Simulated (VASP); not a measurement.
# PbS, relaxation of the cell: which settings are enough?

PbS, Fm-3m (no. 225), 2 atoms in the cell. R2SCAN; PAW potentials Pb_d, S (PBE set). VASP 6.6.1. The cell is changed on purpose: volume scaled by 0.95.

Wanted: cell volume within 0.05 %; lattice lengths within 0.03 %; shortest distances from each atom, periodic images included within 0.002 Å.

What the run is for: cell.

Caution: several EDIFFG values stop at the same step here, so the series hardly tests them.

The series start from Plane-wave cutoff (eV): 390; k-point mesh: 5 × 5 × 5; Relaxation passes: 2; Ionic threshold (EDIFFG): -0.005; Electronic threshold (eV): 1e-6; Precision mode (PREC): Accurate; Relaxation algorithm: IBRION=2 POTIM=0.5. Each series keeps the choices made before it, and each single choice may use up half of a tolerance. Times cover all steps of a run.

## Plane-wave cutoff (eV)

| Plane-wave cutoff (eV) | Cell volume (Å³) | Lattice lengths, largest deviation against the largest value | Shortest distances from each atom, periodic images included, largest deviation (Å) |
|---|---|---|---|
| 260 | 52.79 | 0.28 % | 0.0084 |
| 300 | 52.79 | 0.28 % | 0.0085 |
| 340 | 52.89 | 0.22 % | 0.0066 |
| 390 | 53.14 | 0.061 % | 0.0018 |
| 460 | 53.21 | 0.021 % | 0.0006 |
| 550 | 53.22 | 0.012 % | 0.0003 |
| 690 (reference) | 53.24 | 0 % | 0.0000 |

Chosen: 690; the next looser run is off by more than half of the tolerance, so convergence isn't shown beyond this value.

## k-point mesh

| k-point mesh | Cell volume (Å³) | Lattice lengths, largest deviation against the largest value | Shortest distances from each atom, periodic images included, largest deviation (Å) | Time (s) |
|---|---|---|---|---|
| 3 × 3 × 3 | 52.57 | 0.49 % | 0.0146 | 59 |
| 4 × 4 × 4 | 53.45 | 0.068 % | 0.0020 | 70 |
| 5 × 5 × 5 | 53.24 | 0.064 % | 0.0019 | 72 |
| 7 × 7 × 7 | 53.32 | 0.012 % | 0.0004 | 134 |
| 8 × 8 × 8 (reference) | 53.34 | 0 % | 0.0000 | 185 |

Chosen: 8 × 8 × 8; the next looser run is off by more than half of the tolerance, so convergence isn't shown beyond this value.

## Relaxation passes

| Relaxation passes | Cell volume (Å³) | Lattice lengths, largest deviation against the largest value | Shortest distances from each atom, periodic images included, largest deviation (Å) | Time (s) |
|---|---|---|---|---|
| 1 | 53.34 | 0 % | 0.0000 | 140 |
| 2 | 53.34 | 0 % | 0.0000 | 185 |
| 3 (reference) | 53.34 | 0 % | 0.0000 | 208 |

Chosen: 1, the loosest value from which every tighter one stays within half of the tolerance.

## Ionic threshold (EDIFFG)

| Ionic threshold (EDIFFG) | Cell volume (Å³) | Lattice lengths, largest deviation against the largest value | Shortest distances from each atom, periodic images included, largest deviation (Å) | Time (s) |
|---|---|---|---|---|
| -0.05 | 53.34 | 0.0028 % | 0.0001 | 111 |
| -0.02 | 53.34 | 0.0028 % | 0.0001 | 111 |
| -0.01 | 53.34 | 0.0028 % | 0.0001 | 109 |
| -0.005 | 53.34 | 0 % | 0.0000 | 140 |
| -0.002 (reference) | 53.34 | 0 % | 0.0000 | 143 |

Chosen: -0.05.

The chosen run and the next tighter one took the same steps, so the threshold itself isn't tested here.

## Electronic threshold (eV)

| Electronic threshold (eV) | Cell volume (Å³) | Lattice lengths, largest deviation against the largest value | Shortest distances from each atom, periodic images included, largest deviation (Å) | Time (s) |
|---|---|---|---|---|
| 0.0001 | 53.34 | 0.0017 % | 0.0000 | 91 |
| 1e-5 | 53.34 | 0.0026 % | 0.0001 | 102 |
| 1e-6 | 53.34 | 0.00071 % | 0.0000 | 111 |
| 1e-7 (reference) | 53.34 | 0 % | 0.0000 | 127 |

Chosen: 0.0001.

## Precision mode (PREC)

| Precision mode (PREC) | Cell volume (Å³) | Lattice lengths, largest deviation against the largest value | Shortest distances from each atom, periodic images included, largest deviation (Å) | Time (s) |
|---|---|---|---|---|
| Normal | 53.34 | 0.00024 % | 0.0000 | 65 |
| Accurate (reference) | 53.34 | 0 % | 0.0000 | 91 |

Chosen: Normal.

## Relaxation algorithm

| Relaxation algorithm | Cell volume (Å³) | Lattice lengths, largest deviation against the largest value | Shortest distances from each atom, periodic images included, largest deviation (Å) | Time (s) |
|---|---|---|---|---|
| IBRION=2 POTIM=0.5 | 53.34 | 0 % | 0.0000 | 65 |
| IBRION=2 POTIM=0.2 | 53.39 | 0.027 % | 0.0008 | 59 |
| IBRION=1 POTIM=0.5 | 53.46 | 0.074 % | 0.0022 | 67 |
| IBRION=1 POTIM=0.2 | 53.43 | 0.052 % | 0.0015 | 58 |

Chosen: IBRION=2 POTIM=0.5; no other choice that stays within half of the tolerance saves 30 % of the time.

## All choices together

| Input | Cell volume (Å³) | Lattice lengths, largest deviation against the largest value | Shortest distances from each atom, periodic images included, largest deviation (Å) |
|---|---|---|---|
| the program's defaults (naive) | 53.23 | 0.071 % | 0.0021 |
| chosen settings | 53.34 | 0.0014 % | 0.0000 |
| reference settings throughout | 53.34 | 0 % | 0.0000 |

The chosen settings stay within the tolerance of the reference run, but the reference itself isn't shown to be converged in: Plane-wave cutoff (eV), k-point mesh.

Values of the reference run: Lattice lengths: 4.225, 4.225, 4.225 Å; Shortest distances from each atom, periodic images included: 2.988, 2.988, 2.988, 2.988, 2.988, 2.988, 2.988, 2.988 Å.

## The input

INCAR.step1:
```
METAGGA = R2SCAN
ISMEAR = 0
SIGMA = 0.03
LWAVE = F
LCHARG = F
NSW = 80
PREC = Normal
LASPH = T
LREAL = F
ALGO = Normal
EDIFF = 1E-4
NELM = 120
GGA_COMPAT = F
IBRION = 2
ISIF = 3
EDIFFG = -0.05
NELMIN = 4
ENCUT = 690
EFERMI = MIDGAP
LMIXTAU = T
KPAR = 2
POTIM = 0.5
```

INCAR.step2, as INCAR.step1 but for:
```
- NSW = 80
- IBRION = 2
- ISIF = 3
- EDIFFG = -0.05
- NELMIN = 4
- POTIM = 0.5
+ ISIF = 2
```

KPOINTS:
```
Automatic mesh
0
Gamma
  8 8 8
  0 0 0
```

POSCAR.step1:
```
PbS
1.0
    0.0000000000      2.9154733381      2.9154733381
    2.9154733381      0.0000000000      2.9154733381
    2.9154733381      2.9154733381      0.0000000000
Pb S
1 1
Direct
    0.0000000000      0.0000000000      0.0000000000
    0.5000000000      0.5000000000      0.5000000000
```

Commands (each step's output is kept before the next begins):
```
cat potpaw_PBE.64/Pb_d/POTCAR potpaw_PBE.64/S/POTCAR > POTCAR
cp INCAR.step1 INCAR
cp POSCAR.step1 POSCAR
mpirun -np 2 vasp_std > vasp.out
cp CONTCAR POSCAR
cp INCAR.step2 INCAR
mpirun -np 2 vasp_std > vasp.out
```

The chosen input took VASP 6.6.1 65 s on 2 cores (Intel Xeon 6975P-C (Granite Rapids)), a shared host.
